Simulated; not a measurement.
# Calculated with an electronic-structure code: SrAl2Pt3, settings compared

Launch command:

```bash
dft run input.yaml --threads 1 --pin off --max-ram 2560MiB --backend cpu --events-out ev --progress --plain --runs-dir out
```

Input:

```yaml
crystal:
  lattice:
    - [5.86991046, 0.00574148, 0.03938932]
    - [-2.92998245, 4.97952196, -0.06498657]
    - [0.02708413, -0.035961, 3.97604638]
  atoms:
    - { symbol: Sr, position: [0.020403, 0.968205, 0.05455] }
    - { symbol: Pt, position: [0.489876, 0.019462, 0.468264] }
    - { symbol: Pt, position: [0.537765, 0.522158, 0.517759] }
    - { symbol: Pt, position: [0.005227, 0.449774, 0.567258] }
    - { symbol: Al, position: [0.709497, 0.384377, 0.062781] }
    - { symbol: Al, position: [0.280785, 0.655919, 0.025206] }
kpoints:
  mp_grid: { grid: [4, 4, 5], shift: [0.5, 0.0, 0.5] }
magnetization:
  spin_polarized: false
scf:
  occupations: { method: fermi_dirac }
hamiltonian:
  pseudopotentials: { kind: paw }
  xc: pbesol
basis:
  ecutwfc: 420
output:
  forces: true
  stress: true
  eigenvalues: true
```

Origin of the cell: a known structure type with other elements, at an estimated volume, so it need not be a known compound.

The smearing width isn't typed, so it takes its default of 0.1 eV.

Output of this run (shortened):

```
SCF iter   1: F=—  HF=-41697.132082 eV  Δρ=3.98e-3  dr2=1.84e-2  defer=1
SCF iter   2: F=—  HF=-41697.134698 eV  Δρ=2.46e-3  dr2=8.73e-3  defer=1
SCF iter   3: F=—  HF=-41697.133274 eV  Δρ=1.19e-3  dr2=2.58e-3  defer=1
SCF iter   4: F=—  HF=-41697.132870 eV  Δρ=3.97e-4  dr2=4.44e-4  defer=1
SCF iter   5: F=—  HF=-41697.132773 eV  Δρ=1.26e-4  dr2=4.10e-5  defer=1
SCF iter   6: F=—  HF=-41697.132798 eV  Δρ=7.12e-5  dr2=1.02e-5  defer=1
SCF iter   7: F=—  HF=-41697.132797 eV  Δρ=3.35e-5  dr2=2.71e-6  defer=1
SCF iter   8: F=—  HF=-41697.132797 eV  Δρ=1.10e-5  dr2=3.77e-7  defer=1
SCF iter   9: F=—  HF=-41697.132797 eV  Δρ=6.54e-6  dr2=1.28e-7
SCF iter  10: F=-41697.132797 eV  HF=-41697.132797 eV  Δρ=2.62e-6  dr2=1.59e-8
SCF 1 converged in 10 iterations: F = -41697.132797 eV  dr2 = 1.59e-8
SCF converged after 10 iterations
Free energy (F): -41697.132797 eV
Harris-Foulkes:  -41697.132797 eV  (|F-HF|=1.32e-8)
Internal energy: -41697.057589 eV  (E = F + TS)
E sigma→0 (E₀):  -41697.095193 eV
Entropy (-TS):   -0.075208 eV (-12.535 meV/atom)
Fermi energy:    13.405844 eV
--- Per-component energies (eV) ---
  E_band       = -914.834389
  E_kinetic    = 2209.018297
  E_local      = -7938.570929  (includes V_loc(G=0)·N_el)
  E_nonlocal   = 832.510543
  E_hartree    = 3017.868892
  E_xc         = -1032.834355
  E_vxc        = -1128.704391  (∫ρ·V_xc dr)
  E_paw        = -31504.120121  (= ΣΔE_a)
  E_vpaw       = -924.829770  (= ΣTr[D̂ρ^β])
  E_aug_tail   = 0.000562  (compensation charges beyond the density's cutoff)
  E_ewald      = -7281.964048
  E_core_change = 1.033569  (= ΣΔE_core)
  E_smearing   = -0.075208  (= −TS)
  Σ components = -41697.132797   (vs F -41697.132797, Δ=0.00e0)
--- Forces (eV/Å), atoms counted from 1 ---
  atom   1  Sr    -1.351930     1.838906    -0.190232
  atom   2  Pt     0.739502    -1.253113     0.807442
  atom   3  Pt    -1.292141     0.169633     0.762774
  atom   4  Pt    -0.596408     0.651041    -0.836301
  atom   5  Al    -0.028859    -1.644136    -1.493609
  atom   6  Al     2.529825     0.237660     0.949934
  max |Σ_I F_I| component: 1.13e-5 eV/Å
--- Stress (GPa, compression-positive) ---
       -4.922477      -0.323845      -0.289490
       -0.323845      -1.076088       1.703841
       -0.289489       1.703841      -4.061129
  P = ⅓ Tr σ = -3.3532 GPa (-33.532 kbar)
```

The same input was run again with these changes:

1. `scf.mixing.preconditioner` default → none
2. `basis.xc_grid` default → 2; `crystal.symmetry` default → { detect: false }
3. `scf.initial_density.chi_scale` default → 0.1; `kpoints.mp_grid.grid` [4, 4, 5] → [3, 3, 4]
4. `scf.convergence.dr2_threshold` default → 1.0e-05; `crystal.symmetry` default → { detect: false }

| run | end | SCF iterations | P (GPa) | max force component (eV/Å) | moment (μB) | ΔE(σ→0) (meV/atom) |
| --- | --- | --- | --- | --- | --- | --- |
| base | converged | 10 | -3.35 | 2.530 | – | 0 |
| 1 | converged | 9 | -3.35 | 2.530 | – | 0.00 |
| 2 | converged | 10 | -3.35 | 2.530 | – | 0.00 |
| 3 | converged | 10 | -3.45 | 2.731 | – | 7.07 |
| 4 | converged | 7 | -3.35 | 2.530 | – | 0.00 |

Energies are compared only where functional, datasets, charge and starting cell are the same.

Not properties of the system: run 3 (too coarse or loose: `kpoints.mp_grid.grid` = [3, 3, 4]).

Caveats of the base run: no moments, though an odd count or open d shells may carry them; no spin-orbit coupling, though heavy elements are present; the k mesh is coarse if the cell is a metal.

Run 4: the SCF threshold is loose for forces.

Time of the base run: 42 s on 1 thread of Arm Neoverse N1, on a shared host, peak memory 0.41 GiB, from the program's own first density.
